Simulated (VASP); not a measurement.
# BeTe: transport in the constant relaxation-time approximation, by functional and spin-orbit coupling

BeTe, F-43m (no. 216), 2 atoms in the cell.

| Functional | Spin-orbit coupling | Variation | Dense mesh (KPOINTS_ELPH) | Electron mobility at 300 K (cm^2/(V s)) | Hole mobility at 300 K (cm^2/(V s)) | Electrons less holes for that mobility (10^18 cm^-3) | Holes less electrons for that mobility (10^18 cm^-3) | Seebeck coefficient under electron doping at 300 K (uV/K) |
|---|---|---|---|---|---|---|---|---|
| PBE | no | as recommended | 50 × 50 × 50 | 56 | 50 | 1.00 | 1.00 | -477 |
| PBEsol | no | as recommended | 50 × 50 × 50 | 58 | 51 | 1.00 | 1.00 | -468 |
| LDA | no | as recommended | 50 × 50 × 50 | 58 | 51 | 1.00 | 1.00 | -469 |
| r2SCAN | no | as recommended | 50 × 50 × 50 | 57 | 51 | 1.00 | 1.00 | -478 |
| PBE | no | no spin-orbit coupling, the same coarser mesh | 33 × 33 × 33 | 65 | 56 | 1.00 | 1.00 | -469 |
| PBE | no | range of temperatures, another relaxation time | 50 × 50 × 50 | 28 | 25 | 1.00 | 1.00 | -477 |
| PBE | no | linear energy grid | 50 × 50 × 50 | 55 | 49 | 1.00 | 1.00 | -469 |
| PBE | no | band velocities written | 8 × 8 × 8 | 34 | 57 | 1.00 | 1.00 | -390 |
| PBE | no | carriers typed another way | 50 × 50 × 50 | 54 | 49 | 23.52 | 23.52 | -216 |
| PBE | yes | spin-orbit coupling on, coarser mesh | 33 × 33 × 33 | 65 | 57 | 1.00 | 1.00 | -469 |

Limits: Conductivity, mobility and heat conductivity scale with the typed relaxation time, here the same at all temperatures, so the change of scattering with temperature is missing; rows 1, 2, 3, 4, 5, 6, 7, 8, 9: runs without spin-orbit coupling miss its shifts and splittings of the bands, which are large with heavy elements; convergence in the dense mesh isn't shown: a finer one can change the values by tens of percent, and electrons in a sharp valley severalfold.

## Input of the first row

INCAR:
```
SYSTEM = BeTe
  PREC = Accurate
  ENCUT = 330
  EDIFF = 1E-8
  LREAL = .False.
  LASPH = .True.
  LWAVE = .False.
  LCHARG = .False.
  ALGO = Normal
  NELM = 100
  ISMEAR = 0
  SIGMA = 0.01
  EFERMI = MIDGAP
  GGA = PE
  ELPH_MODE = TRANSPORT
  ELPH_SCATTERING_APPROX = CRTA
  TRANSPORT_RELAXATION_TIME = 1E-14
  ELPH_ISMEAR = -24
  ELPH_SELFEN_TEMPS = 300 500 700 900
  ELPH_SELFEN_CARRIER_DEN = -1e20 -1e19 -1e18 -1e17 1e17 1e18 1e19 1e20
  TRANSPORT_NEDOS = 2001
  ELPH_FERMI_NEDOS = 2001
  KPAR = 4
```

KPOINTS:
```
k-points
0
Gamma
  6 6 6
```

KPOINTS_ELPH:
```
Automatic mesh
0
Gamma
  50 50 50
  0 0 0
```

POSCAR:
```
BeTe
1.0
    0.0000000000      2.7700000000      2.7700000000
    2.7700000000      0.0000000000      2.7700000000
    2.7700000000      2.7700000000      0.0000000000
Te Be
1 1
Direct
    0.7500000000      0.7500000000      0.7500000000
    0.0000000000      0.0000000000      0.0000000000
```

Commands:
```
cat potpaw_PBE.64/Te/POTCAR potpaw_PBE.64/Be/POTCAR > POTCAR
mpirun -np 4 vasp_std > vasp.out
```

Changes of the last row against the first:
```
+ LSORBIT = True
+ GGA_COMPAT = False
+ MAGMOM = 6*0
- mpirun -np 4 vasp_std > vasp.out
+ mpirun -np 4 vasp_ncl > vasp.out
(KPOINTS_ELPH)
-  50 50 50
+  33 33 33
```

VASP 6.6.1 took 128 s on 4 cores (Intel Xeon Platinum 8259CL @ 2.50GHz (Skylake/Cascade Lake)), a shared host.
